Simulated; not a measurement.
Computed with DFT PBE, scalar-relativistic, plane waves, PAW. Settings: cutoff 420 eV, Γ-centred meshes spaced at most about 0.3 Å⁻¹, and about 0.25 Å⁻¹ or finer for metals (2π included), Gaussian smearing. No spin polarisation.

Temperature and zero-point effects are left out.

Compare these two cells of Ge₃Bi₂, each relaxed at this level.

A.

```yaml
crystal:
  lattice:
    - [2.07637, 1.19879, 8.56684]
    - [-2.07637, 1.19879, 8.56684]
    - [0.00000, -2.39758, 8.56684]
  atoms:
    - { symbol: Ge, position: [0.18811, 0.18811, 0.18811] }
    - { symbol: Ge, position: [0.81189, 0.81189, 0.81189] }
    - { symbol: Ge, position: [0.00000, 0.00000, 0.00000] }
    - { symbol: Bi, position: [0.59925, 0.59925, 0.59925] }
    - { symbol: Bi, position: [0.40075, 0.40075, 0.40075] }
```

B.

```yaml
crystal:
  lattice:
    - [4.32234, 0.00000, 0.00000]
    - [0.00000, 4.32234, 0.00000]
    - [0.00000, 0.00000, 7.12710]
  atoms:
    - { symbol: Ge, position: [0.00000, 0.00000, 0.00000] }
    - { symbol: Ge, position: [0.50000, 0.00000, 0.76437] }
    - { symbol: Ge, position: [0.00000, 0.50000, 0.23563] }
    - { symbol: Bi, position: [0.50000, 0.00000, 0.33974] }
    - { symbol: Bi, position: [0.00000, 0.50000, 0.66026] }
```

Question: Which would you expect to be lower, and how large is the difference?

Answer: A is lower, by 46 meV/atom. A has the anti-tetradymite type, space group R-3m (No. 166), 25.6 Å³/atom and no gap on its mesh; B has space group P-4m2 (No. 115), 26.6 Å³/atom and no gap. Counting Ge atoms around Bi (those within 1.25 times the shortest such distance or 1.15 times the sum of covalent radii), A has Bi 6 and B has Bi 7. A holds Ge–Ge nets (shortest 2.64 Å); in B the shortest Ge–Ge distance is 2.74 Å, near bonding range too. The denser one is the lower, and pressure would at first widen the difference. Even the lower one lies +0.21 eV/atom against the reference forms of the elements (uncorrected), so neither is stable at this level. In A, Ge on a site of symmetry 3m has 3 Ge at 2.64 Å and 3 Bi at 3.12 Å; around Ge on a site of symmetry -3m lie 6 Bi at 2.96 Å; around Bi lie 6 Ge at 2.96–3.12 Å. In B, around Ge on a site of symmetry -4m2 lie 4 Ge at 2.74 Å and 4 Bi at 3.25 Å; Ge on a site of symmetry 2mm is surrounded by 2 Ge at 2.74 Å and 5 Bi at 3.03–3.15 Å; around Bi lie 7 Ge at 3.03–3.25 Å. Both come from invented guesses.

Spin–orbit coupling, which can matter for Bi, is left out. Cells relaxed within their symmetry can be saddle points.
